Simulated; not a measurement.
**MgF$_{2}$ (C2/m)**

These are results of DFT PBE+D3(BJ), scalar-relativistic, plane waves, PAW, not measurements.

Settings: cutoff 420 eV, Γ-centred mesh 8×8×4 on the computed 6-atom cell, Gaussian smearing of 0.02 eV; no spin polarisation.

The structure is relaxed at this level of theory with its symmetry kept, and needn't be the ground state of this composition.

Space group C2/m (No. 12), monoclinic, a = 5.377 Å, b = 3.105 Å, c = 8.719 Å, β = 101.7°. Mg on its first site has 6 F at 2.02 Å; Mg on its second site has 6 F at 2.02 Å; around F on its first site lie 3 Mg at 2.02 Å; F on its second site has 3 Mg at 2.02 Å.

| Property | Result |
| --- | --- |
| Volume per atom | 11.88 Å³ |
| Kohn–Sham band gap | 6.76 eV, direct at Γ |
| Orbital (Löwdin) character of the top 1 eV of the valence band | F 2p 99 % |
| Orbital (Löwdin) character of the lowest 1 eV of the conduction band | Mg 3s 74 %, F 2s 19 % |
| Electron masses at the edge by direction of the standard setting (m_e; one valley, along these axes only; no spin-orbit coupling) | x: 0.53; y: 0.53; z: 0.58 |
| Hole masses at the edge by direction of the standard setting (m_e; one valley, along these axes only; no spin-orbit coupling) | x: over 30; y: over 30; z: 0.92 |
| Bader charge by site (e) | Mg (1 in the cell) 1.77, Mg (1 in the cell) 1.77, F (2 in the cell) -0.89, F (2 in the cell) -0.89 |

The cell was found from a structure generator's guess, not taken from experiment. Kohn–Sham gaps at this level usually fall short of measured ones. Löwdin shares on free-atom orbitals overweight diffuse shells in the empty bands.

Wall time of the runs with 6 atoms in the input, where recorded: PBE+D3(BJ) cell relaxation, 62 s; PBE+D3(BJ) single point, 73 s. They ran on one thread of Arm Neoverse V1. Launch command: `dft run input.yaml --threads 1 --pin off --max-ram 2048MiB --backend cpu --events-out ev --progress --plain --runs-dir out`. This isn't a like-for-like benchmark. The hosts were shared, and the program was a development build.
